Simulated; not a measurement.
Mo started on a Ga site in zincblende GaAs, 64 atoms, charge −1

Theory: DFT, PBEsol, PAW, plane waves.

Command:

```sh
dft run in.yaml --threads 8 --pin off --max-ram 118750MiB --runs-dir r --events-out ev --progress --plain --backend cuda --devices 0, --max-vram 170GiB
```

The input less its lattice and atoms (starting moments on atoms near the defect: 2 μB in all):

```yaml
crystal:
  symmetry: { detect: false }
kpoints:
  mp_grid: { grid: [1, 1, 1], shift: [0.25, 0.25, 0.25] }
hamiltonian:
  xc: pbesol
total_charge: -1
magnetization:
  spin_polarized: true
scf:
  occupations: { method: fermi_dirac, width: 0.01 }
relax:
  f_tol: 0.03
  max_steps: 80
  escape_saddle: false
  adjacent_minimum: "off"
output:
  forces: true
  eigenvalues: true
  populations: true
  charged_corrections: { epsilon: 12.9 }
```

Start:

```
Ga Mo As
1.0
    11.32000    0.00000    0.00000
     0.00000   11.32000    0.00000
     0.00000    0.00000   11.32000
Ga Mo As
31 1 32
Direct
  0.00367 0.99605 0.99709
  0.00097 0.99868 0.49854
  0.00099 0.50022 0.00196
  0.00073 0.50150 0.49812
  0.50023 0.99789 0.99884
  0.50218 0.99757 0.50096
  0.49906 0.49967 0.00316
  0.25011 0.24898 0.99807
  0.25058 0.25008 0.50116
  0.24997 0.75043 0.99913
  0.24707 0.74970 0.50238
  0.74845 0.24603 0.00194
  0.74488 0.25063 0.49794
  0.75131 0.75135 0.00081
  0.74996 0.74917 0.49911
  0.25066 0.00360 0.25135
  0.24953 0.00253 0.75190
  0.25076 0.49806 0.24580
  0.25057 0.49926 0.74840
  0.74763 0.99757 0.25286
  0.74971 0.00119 0.75288
  0.75096 0.49564 0.24961
  0.75049 0.50016 0.75302
  0.00281 0.24859 0.25074
  0.99894 0.25023 0.74886
  0.00147 0.75236 0.24720
  0.99818 0.74943 0.74864
  0.49847 0.24658 0.25006
  0.50340 0.24864 0.74936
  0.50018 0.74673 0.24893
  0.49980 0.74997 0.75108
  0.50000 0.49951 0.49918
  0.12589 0.12496 0.12744
  0.12432 0.12588 0.62632
  0.12704 0.62562 0.12705
  0.12538 0.62525 0.62426
  0.62812 0.12768 0.12708
  0.62529 0.12518 0.62671
  0.62499 0.62561 0.12568
  0.62707 0.62572 0.62320
  0.37390 0.37860 0.12759
  0.37744 0.37181 0.62409
  0.37224 0.87472 0.12633
  0.37594 0.87619 0.62448
  0.87716 0.37327 0.12530
  0.87490 0.37409 0.62643
  0.87301 0.87301 0.12744
  0.87596 0.87340 0.62584
  0.37572 0.12671 0.37566
  0.37376 0.12420 0.87725
  0.37574 0.62296 0.37544
  0.37248 0.62879 0.87481
  0.87381 0.12352 0.37401
  0.87491 0.12662 0.87242
  0.87504 0.62214 0.37443
  0.87615 0.62155 0.87226
  0.12554 0.37263 0.37627
  0.12770 0.37361 0.87572
  0.12621 0.87353 0.37543
  0.12528 0.87447 0.87085
  0.62682 0.37681 0.37404
  0.62329 0.37655 0.87724
  0.62864 0.87514 0.37366
  0.62719 0.87656 0.87849
```

Steps:

```json
{"step": "start", "energy less the first (eV)": "0.000", "largest force component (eV/Å)": "0.987"}
{"step": "1", "energy less the first (eV)": "-0.468", "largest force component (eV/Å)": "0.185"}
{"step": "2", "energy less the first (eV)": "-0.505", "largest force component (eV/Å)": "0.033"}
{"step": "3", "energy less the first (eV)": "-0.508", "largest force component (eV/Å)": "0.010"}
```

A structure on the way, about -0.47 eV from the start:

```
Ga Mo As
1.0
    11.32000    0.00000    0.00000
     0.00000   11.32000    0.00000
     0.00000    0.00000   11.32000
Ga Mo As
31 1 32
Direct
  0.00151 0.99923 0.99971
  0.99994 0.99910 0.50056
  0.00018 0.50017 0.00040
  0.99951 0.50087 0.49859
  0.50090 0.99817 0.99958
  0.49983 0.99814 0.50111
  0.50049 0.49864 0.00103
  0.25031 0.24981 0.99813
  0.25004 0.25057 0.50100
  0.25274 0.74920 0.99952
  0.24949 0.74805 0.49965
  0.74923 0.24845 0.00171
  0.74745 0.25153 0.49848
  0.75043 0.75016 0.00116
  0.74962 0.74884 0.50098
  0.25122 0.00084 0.24989
  0.25027 0.00139 0.75110
  0.25103 0.49970 0.24726
  0.25148 0.49788 0.74816
  0.74973 0.99887 0.25277
  0.75074 0.00109 0.75087
  0.74929 0.49655 0.25167
  0.75110 0.50057 0.75162
  0.00059 0.24981 0.25035
  0.99893 0.25070 0.74879
  0.00090 0.75072 0.24990
  0.99912 0.74946 0.74895
  0.50064 0.24837 0.25056
  0.49985 0.25083 0.74717
  0.49891 0.74500 0.25127
  0.50028 0.74965 0.75033
  0.50277 0.50158 0.50226
  0.12567 0.12542 0.12537
  0.12448 0.12462 0.62534
  0.12508 0.62577 0.12403
  0.12527 0.62402 0.62481
  0.62542 0.12337 0.12512
  0.62502 0.12475 0.62487
  0.62588 0.62356 0.12542
  0.62457 0.62417 0.62554
  0.37487 0.37426 0.12482
  0.37885 0.37777 0.61938
  0.37702 0.87444 0.12572
  0.37390 0.87477 0.62549
  0.87594 0.37539 0.12462
  0.87489 0.37526 0.62464
  0.87552 0.87483 0.12528
  0.87458 0.87466 0.62560
  0.37568 0.12447 0.37556
  0.37711 0.12472 0.87580
  0.37717 0.61882 0.37932
  0.37591 0.62380 0.87491
  0.87565 0.12458 0.37660
  0.87568 0.12534 0.87567
  0.87490 0.62508 0.37392
  0.87538 0.62528 0.87575
  0.12540 0.37512 0.37443
  0.12474 0.37533 0.87509
  0.12554 0.87563 0.37602
  0.12519 0.87380 0.87498
  0.62042 0.37823 0.37825
  0.62496 0.37414 0.87538
  0.62496 0.87421 0.37480
  0.62645 0.87519 0.87527
```

End:

```xyz
64
Lattice="11.3200 0.0000 0.0000 0.0000 11.3200 0.0000 0.0000 0.0000 11.3200" Properties=species:S:1:pos:R:3 pbc="T T T"
Ga    0.0048   11.3145    0.0027
Ga    0.0046   11.3167    5.6673
Ga    0.0068    5.6620    0.0031
Ga   11.3193    5.6557    5.6599
Ga    5.6695   11.3145    0.0041
Ga    5.6622   11.3078    5.6619
Ga    5.6648    5.6532   11.3174
Ga    2.8350    2.8283    0.0042
Ga    2.8257    2.8203    5.6731
Ga    2.8429    8.4862   11.3200
Ga    2.8344    8.4704    5.6459
Ga    8.4929    2.8333    0.0012
Ga    8.4743    2.8296    5.6462
Ga    8.4894    8.4836    0.0080
Ga    8.4962    8.4893    5.6677
Ga    2.8380    0.0006    2.8333
Ga    2.8427   11.3167    8.4944
Ga    2.8285    5.6647    2.8258
Ga    2.8383    5.6399    8.4759
Ga    8.4945   11.3150    2.8436
Ga    8.4924    0.0019    8.4910
Ga    8.4794    5.6379    2.8346
Ga    8.4998    5.6607    8.5000
Ga    0.0074    2.8266    2.8329
Ga   11.3198    2.8363    8.4900
Ga    0.0016    8.4861    2.8408
Ga    0.0079    8.4835    8.4877
Ga    5.6736    2.8182    2.8272
Ga    5.6477    2.8282    8.4727
Ga    5.6471    8.4647    2.8356
Ga    5.6679    8.4894    8.4960
Mo    5.6756    5.6686    5.6739
As    1.4199    1.4100    1.4161
As    1.4144    1.4077    7.0891
As    1.4163    7.0816    1.4146
As    1.4160    7.0681    7.0755
As    7.0896    1.4061    1.4150
As    7.0768    1.4060    7.0741
As    7.0775    7.0668    1.4148
As    7.0781    7.0678    7.0780
As    4.2482    4.2384    1.4151
As    4.2757    4.2679    7.0293
As    4.2550    9.9061    1.4164
As    4.2420    9.8958    7.0760
As    9.9163    4.2453    1.4144
As    9.9025    4.2373    7.0733
As    9.9070    9.9008    1.4199
As    9.9121    9.9054    7.0816
As    4.2477    1.4088    4.2487
As    4.2560    1.4106    9.9145
As    4.2728    7.0247    4.2752
As    4.2448    7.0676    9.9041
As    9.9151    1.4118    4.2537
As    9.9092    1.4134    9.9073
As    9.9040    7.0692    4.2423
As    9.9139    7.0782    9.9133
As    1.4162    4.2393    4.2452
As    1.4173    4.2466    9.9118
As    1.4172    9.9088    4.2508
As    1.4212    9.8994    9.9055
As    7.0306    4.2683    4.2720
As    7.0771    4.2336    9.9017
As    7.0751    9.8942    4.2415
As    7.0834    9.9042    9.9101
```

The calculation finished and met its thresholds.

Time: 9 s of wall time on one NVIDIA GB200 with 8 processor threads, on a host shared with other runs; peak host memory 2.3 GiB.

Q: How much energy did the relaxation gain, and which atom moved most?

A: 0.51 eV in 3 steps, from a start with small random displacements; atom 61 (As) moved 0.08 Å, the median atom 0.03 Å (drift of the whole cell removed).

The moment started at 2 μB and ended at 0.0 μB; no other spin state is shown. The program warned that the state may not be the lowest. The one k point has no symmetry partners, which can distort the end along one axis.
